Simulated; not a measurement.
An input:

```yaml
crystal:
  lattice:
    - [4.2751219178, 0.0, 0.0]
    - [-2.1375609589, 3.7023641851, 0.0]
    - [0.0, 0.0, 2.6206497356]
  atoms:
    - { symbol: V, position: [0.0, 0.0, 0.0] }
    - { symbol: V, position: [0.3333333333, 0.6666666667, 0.5] }
    - { symbol: V, position: [0.6666666667, 0.3333333333, 0.5] }
hamiltonian:
  xc: lda
  pseudopotentials:
    kind: paw
    paw:
      V: "pseudopotentials/V.paw"
basis:
  ecutwfc: 420
  fft_grid_basis: typed
kpoints:
  mp_grid: { grid: [9, 9, 12], shift: [0, 0, 0] }
magnetization:
  spin_polarized: false
scf:
  occupations: { method: fermi_dirac, width: 0.1 }
relax:
  max_steps: 60
  f_tol: 0.01
  cell: {}
output:
  write_density: true
  write_potential: true
  elf: true
  volumetric_format: npy
```

and its output:

```
Warning: the record states the generating functional pbe (its physics header spells it `PBE`), which answers neither for hamiltonian.xc's functional nor for the lda family's — results may be inconsistent (PPs are generated against a specific XC)
Engine: dft, x86_64-unknown-linux-gnu
Pseudopotentials: kind: paw
Pseudopotential: V, paw, valence charge 13, recommended cutoff 420 eV (normal) 
Functional definition: SPW92
  exchange = slater_x
  correlation = pw_c
Crystal: 3 atoms, lattice volume = 41.480 Å³
Basis set: ecut = 420 eV, 795 PW (Γ)
Bands: 24, of which v1, the nominal top of the filled ones, is band 20 counted from 1 (19 counted from 0)
Symmetry: 24 space group operations
Space group: P6/mmm (ITA 191), of the structure as read, at distance tolerance 3.5e-5 Å
k-points: 84 of 972
Non-local potential: V, projectors of the file, l = 0: 3, l = 1: 2, l = 2: 3, l = 3: 1
PAW form: soft (Blöchl's): semilocal exchange-correlation on the pseudo side does not see the compensation charge
PAW frozen core: V, regenerated for the run's functional, and the local potential with it (the file was generated under x = pbe(κ = 0.804, μ = 0.2195149727645171), c = pbe(β = 0.06672455060314922))
PAW one-centre angular grid: V, 590 points (default); XC on 64 Gauss nodes
Initial density: superposition of atomic densities (neutral atoms: chi_scale 0, normalization atom), corrected by the library's trained network
Initial wavefunctions: pseudopotential atomic-orbital guess
Functional: x = slater, c = lda
SCF iter   1: F=—  HF=-8580.518708 eV  |F-HF|=—  |Δ(HF+E_count)|=         —  Δρ=1.12e-2  dr2=2.29e-2  ethr=1.77e-3  ⟨swp⟩=3.2  Hψ=6388  notcnv=0
SCF iter   2: F=—  HF=-8580.514601 eV  |F-HF|=—  |Δ(HF+E_count)|=   4.11e-3  Δρ=6.47e-3  dr2=1.13e-2  ethr=5.86e-5  ⟨swp⟩=1.0  Hψ=2688  notcnv=0
SCF iter   3: F=—  HF=-8580.512984 eV  |F-HF|=—  |Δ(HF+E_count)|=   1.62e-3  Δρ=8.72e-4  dr2=2.61e-4  ethr=2.89e-5  ⟨swp⟩=1.9  Hψ=2286  notcnv=0
SCF iter   4: F=—  HF=-8580.512918 eV  |F-HF|=—  |Δ(HF+E_count)|=   6.61e-5  Δρ=2.31e-4  dr2=1.64e-5  ethr=6.68e-7  ⟨swp⟩=2.0  Hψ=3068  notcnv=0
SCF iter   5: F=—  HF=-8580.512911 eV  |F-HF|=—  |Δ(HF+E_count)|=   6.80e-6  Δρ=6.60e-5  dr2=1.47e-6  ethr=4.21e-8  ⟨swp⟩=2.0  Hψ=3028  notcnv=0
SCF iter   6: F=-8580.512911 eV  HF=-8580.512911 eV  |F-HF|=3.02e-9  |Δ(HF+E_count)|=   8.61e-8  Δρ=8.11e-6  dr2=1.18e-8  ethr=2.56e-10  ⟨swp⟩=5.1  Hψ=11579  notcnv=0
SCF 1 converged in 6 iterations: F = -8580.512911 eV  dr2 = 1.18e-8
relax step   1: F+E_penalty+E_count = -8580.51291113 eV  Δ(F+E_penalty+E_count) = +0.000e0 eV  max|allowed force component| = 4.934e-17 eV/Å  Δτ_max = 0.0000 Å  P = -13.040 GPa  Ω = 41.480 Å³  (6 SCF iters, dr2 threshold 1.00e-7 eV, accepted)
Crystal: 3 atoms, lattice volume = 39.097 Å³
...
SCF 9 converged in 7 iterations: F = -8581.018306 eV  dr2 = 2.42e-17
relax step   9: F+E_penalty+E_count = -8581.01830613 eV  Δ(F+E_penalty+E_count) = +2.614e-8 eV  max|allowed force component| = 1.110e-16 eV/Å  Δτ_max = 0.0000 Å  P = +0.002 GPa  Ω = 38.182 Å³  stress off target by 7.02e-3 GPa  SCF on the basis re-selected at this cell (its energy is not comparable with the rows above)  (7 SCF iters)
basis re-selected at this cell: Δ(F+E_penalty+E_count) = +2.614e-8 eV, ΔP = +0.000 GPa vs the last step (what re-selecting the basis moved, of the pressure what is left beyond the Pulay correction that the steps carried, after the strain that the cell walked since its last selection, with what the two solves' SCF thresholds leave and, on support functions, any second-order correction that the steps lacked; it is no measure of the basis error at this ecutwfc). This SCF's stress stands 7.02e-3 GPa from its target on what of the cell is left free (relax.cell.stress_tol is 5.00e-2 GPa) and its largest allowed force component is 1.11e-16 eV/Å (relax.f_tol is 1.00e-2 eV/Å): within both
SCF converged after 7 iterations
Free energy (F): -8581.018306 eV
Harris-Foulkes:  -8581.018306 eV  (|F-HF|=0.00e0)
Internal energy: -8580.896932 eV  (E = F + TS)
E sigma→0 (E₀):  -8580.957619 eV
Entropy (-TS):   -0.121374 eV (-40.458 meV/atom)
Fermi energy:    17.487445 eV
--- Per-component energies (eV) ---
  E_band       = -393.570312
  E_kinetic    = 1015.008620
  E_local      = -2613.213166  (includes V_loc(G=0)·N_el)
  E_nonlocal   = -119.740629
  E_hartree    = 1210.481632
  E_xc         = -389.831891
  E_vxc        = -497.053768  (∫ρ·V_xc dr)
  E_paw        = -3187.095923  (= ΣΔE_a)
  E_vpaw       = -599.535366  (= ΣTr[D̂ρ^β])
  E_aug_tail   = 0.000731  (compensation charges beyond the density's cutoff)
  E_ewald      = -4497.544757
  E_core_change = 1.038449  (= ΣΔE_core)
  E_smearing   = -0.121374  (= −TS)
  E_closure    = 0.000000  (closes the sum)
  Σ components = -8581.018306   (vs F -8581.018306, Δ=0.00e0)
--- Forces (eV/Å), atoms counted from 1 ---
  atom   1  V      0.00000000    -0.00000000     0.00000000
  atom   2  V      0.00000000     0.00000000     0.00000000
  atom   3  V      0.00000000    -0.00000000     0.00000000
  max |Σ_I F_I| component: 5.55e-17 eV/Å
--- Stress (GPa, compression-positive) ---
        0.006839      -0.000000       0.000000
        0.000000       0.006839       0.000000
        0.000000       0.000000      -0.007016
  P = ⅓ Tr σ = 0.0022 GPa (0.022 kbar)
--- Band table (eV; the first three rows and the last of 84) ---
  k-point 0: bands = ["-45.7673", "-45.5805", "-45.5138", "-20.0857", "-20.0857", "-19.9644", "-19.9644", "-19.3674", "-19.3674", "-18.9812", "-18.8464", "-18.8123", "10.7155", "14.6701", "16.0458", "16.0458", "16.0584", "16.0789", "16.0789", "16.4905", "17.9857", "17.9857", "20.1092", "20.1092"]
  k-point 1: bands = ["-45.7453", "-45.5639", "-45.4951", "-20.0701", "-20.0701", "-19.9433", "-19.9433", "-19.3625", "-19.3625", "-19.0945", "-18.9648", "-18.9225", "10.9495", "14.9508", "15.9665", "15.9665", "16.0301", "16.0301", "16.4181", "16.7754", "18.0106", "18.0106", "19.9031", "19.9031"]
  k-point 2: bands = ["-45.6842", "-45.5190", "-45.4439", "-20.0271", "-20.0271", "-19.8840", "-19.8840", "-19.3983", "-19.3504", "-19.3504", "-19.2826", "-19.2187", "11.6094", "15.6958", "15.7025", "15.7025", "15.8707", "15.8707", "17.4369", "17.6131", "18.0798", "18.0798", "19.3565", "19.3565"]
  k-point 83: bands = ["-45.3532", "-45.3169", "-45.3169", "-20.5882", "-20.4903", "-20.4903", "-19.8445", "-19.5969", "-19.5969", "-19.5679", "-19.5679", "-19.2720", "13.7306", "15.2069", "15.2069", "15.5434", "15.5434", "16.6139", "17.8952", "17.8952", "18.2191", "18.3751", "18.3751", "20.9058"]
--- Relaxed structure (7 steps of the walk, 7 accepted, 2 SCFs on fresh bases) ---
  F+E_penalty+E_count = -8581.01830613 eV   max|allowed force component| = 1.110e-16 eV/Å   (the final SCF, on the basis selected at the relaxed cell)
  cell:  # Å, volume = 38.1818 Å³
    - [4.366764271223673, 0.0, 0.0]
    - [-2.1833821356118364, 3.7817287912179407, 0.0]
    - [0.0, 0.0, 2.312099801030752]
  atoms:
    - { symbol: V, position: [4.350099384487751e-35, -2.311952097035772e-35, 0.0] }
    - { symbol: V, position: [0.3333333333333333, 0.6666666666666666, 0.49999999999999994] }
    - { symbol: V, position: [0.6666666666666666, 0.3333333333333333, 0.49999999999999994] }
```

The run behind this (3 atoms in its input) took 9.1 s of wall time on 2 threads (processor not recorded). The program was a development build.
